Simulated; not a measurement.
# Notes on Ca$_{2}$CuBr$_{2}$O$_{2}$

```yaml
crystal:
  lattice:
    - [0.06521, 3.62772, 0.04761]
    - [3.77805, 0.06521, -0.04041]
    - [2.01164, 1.74040, -8.81397]
  atoms:
    - { symbol: Cu, position: [0.01573, 0.97108, 0.00491] }
    - { symbol: O, position: [0.47446, 0.01356, 0.99620] }
    - { symbol: O, position: [0.99390, 0.53915, 0.99032] }
    - { symbol: Ca, position: [0.40990, 0.39240, 0.18799] }
    - { symbol: Ca, position: [0.56353, 0.60019, 0.81693] }
    - { symbol: Br, position: [0.14902, 0.16448, 0.65958] }
    - { symbol: Br, position: [0.83100, 0.81703, 0.32710] }
```

Method: r2SCAN, collinear spin; PAW, plane waves to 500 eV, 5×5×2 (shifted by 0, 0, 0.5 steps) mesh, cold occupations (width 0.2196 eV), atoms fixed.

The state carries no moments; the state need not be the lowest.

(1) Metal or insulator?

(2) Where is the largest force?

(3) What does the stress say?

(4) Describe some of the short contacts.

(5) Is it stable against the elements?

Origin: a strained cell with displaced atoms, so it need not be a known compound. Caveats: the input typed no starting moments; an odd electron count with no moments left, so an order that this cell can't hold may lie lower; the k mesh is coarse if the cell is a metal; atoms or cell far from equilibrium; wide smearing.

Answers

(1) It is a metal, with about 0.96 states/eV a cell as the mean within 0.25 eV of the Fermi level, mostly Cu d (50 %) and O p (38 %).

(2) The largest is on Cu1: 7.43 eV/Å, components (5.29, -5.21, -0.12). It makes 129° with the line to a nearest neighbour, O2 at 1.66 Å.

(3) The pressure is 12.4 GPa (compression positive), so with the atoms held at these fractions the cell would first expand; the forces are large, so a full relaxation may end otherwise. The principal stresses 2.3, 15.3, 19.5 GPa differ, so its shape would change too.

(4) Cu–O at 1.66 Å: least valence density 1.35 e/Å³ and ELF 0.36 there. Ca–O at 2.35 Å: least valence density 0.28 e/Å³ and ELF 0.09 there. Ca–Br at 2.81 Å: least valence density 0.20 e/Å³ and ELF 0.09 there. Both are smooth PAW fields, read partly inside the augmentation spheres.

(5) -1.93 eV an atom against the elements' usual phases (free molecules for gases, crystals otherwise, with no correction for O₂ or N₂), so it is bound against them; other compounds may still compete. Relaxing would lower it.

The run behind this (7 atoms in its input) needed 27 s of wall time on one thread (processor not recorded). The program was a development build.
